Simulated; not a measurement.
The calculation used DFT PBE, scalar-relativistic, plane waves, PAW. Settings: cutoff 420 eV, Γ-centred meshes spaced at most about 0.3 Å⁻¹, and about 0.25 Å⁻¹ or finer for metals (2π included), Gaussian smearing. No spin polarisation in the final relaxations.

Temperature and zero-point effects are left out.

Compare these two cells of Ga₄Sb₃As, each relaxed at this level.

A.

```yaml
crystal:
  lattice:
    - [4.31386, 0.00000, 0.00000]
    - [0.00000, 8.62890, 0.00000]
    - [0.00000, 0.00000, 6.09263]
  atoms:
    - { symbol: Ga, position: [0.00000, 0.76356, 0.00854] }
    - { symbol: Ga, position: [0.50000, 0.50000, 0.50796] }
    - { symbol: Ga, position: [0.00000, 0.23644, 0.00854] }
    - { symbol: Ga, position: [0.50000, 0.00000, 0.47595] }
    - { symbol: Sb, position: [0.50000, 0.75729, 0.74984] }
    - { symbol: Sb, position: [0.00000, 0.50000, 0.24987] }
    - { symbol: Sb, position: [0.50000, 0.24271, 0.74984] }
    - { symbol: As, position: [0.00000, 0.00000, 0.24946] }
```

B.

```yaml
crystal:
  lattice:
    - [4.31457, 0.00000, 0.00000]
    - [0.00000, 4.31457, 0.00000]
    - [0.00000, 0.00000, 12.19343]
  atoms:
    - { symbol: Ga, position: [0.50000, 0.00000, 0.62927] }
    - { symbol: Ga, position: [0.00000, 0.50000, 0.88740] }
    - { symbol: Ga, position: [0.50000, 0.00000, 0.11260] }
    - { symbol: Ga, position: [0.00000, 0.50000, 0.37073] }
    - { symbol: Sb, position: [0.50000, 0.50000, 0.24181] }
    - { symbol: Sb, position: [0.00000, 0.00000, 0.50000] }
    - { symbol: Sb, position: [0.50000, 0.50000, 0.75819] }
    - { symbol: As, position: [0.00000, 0.00000, 0.00000] }
```

**Question.** Which arrangement of the elements on these sites is preferred, and by what margin?

**Answer.** They are level within the accuracy (4 meV/atom apart, with A the lower in these runs). The two share one framework of sites and differ in which element sits where. A has Sb and As ordered on zinc blende sites, space group Pmm2 (No. 25), 28.3 Å³/atom and no gap on its mesh; B has Sb and As ordered on zinc blende sites, space group P-4m2 (No. 115), 28.4 Å³/atom and no gap. Counting As or Sb atoms around Ga (for each partner element, those within 1.25 times its shortest distance or 1.15 times the sum of covalent radii, where it is the nearest in units of that sum or under 1.3), A and B both have Ga 4. In A, around Ga on a site of symmetry m lie 1 As at 2.51 Å and 3 Sb at 2.67–2.71 Å; Sb on a site of symmetry m is surrounded by 4 Ga at 2.66–2.68 Å; As is surrounded by 4 Ga at 2.51–2.56 Å; 3 more sites not described. In B, Ga on its first site is surrounded by 4 Sb at 2.67 Å; around Sb on a site of symmetry 2mm lie 4 Ga at 2.67 Å; around As lie 4 Ga at 2.56 Å; 2 more sites not described. Both come from invented guesses.

These runs have no spin–orbit coupling, which can matter for Sb. The zero gap of P-4m2 may come from the functional, which often closes small gaps. Cells relaxed within their symmetry can be saddle points.

Of two of the runs behind this (PBE cell relaxation; inputs of 8 atoms), the shorter needed 4.3 min of wall time and the longer 7.1 min, on one thread of Intel Xeon Platinum 8488C (Sapphire Rapids). Launch command: `dft run input.yaml --threads 1 --pin off --max-ram 2560MiB --backend cpu --events-out ev --progress --plain --runs-dir out`. The hosts were shared with other jobs. The program was a development build.
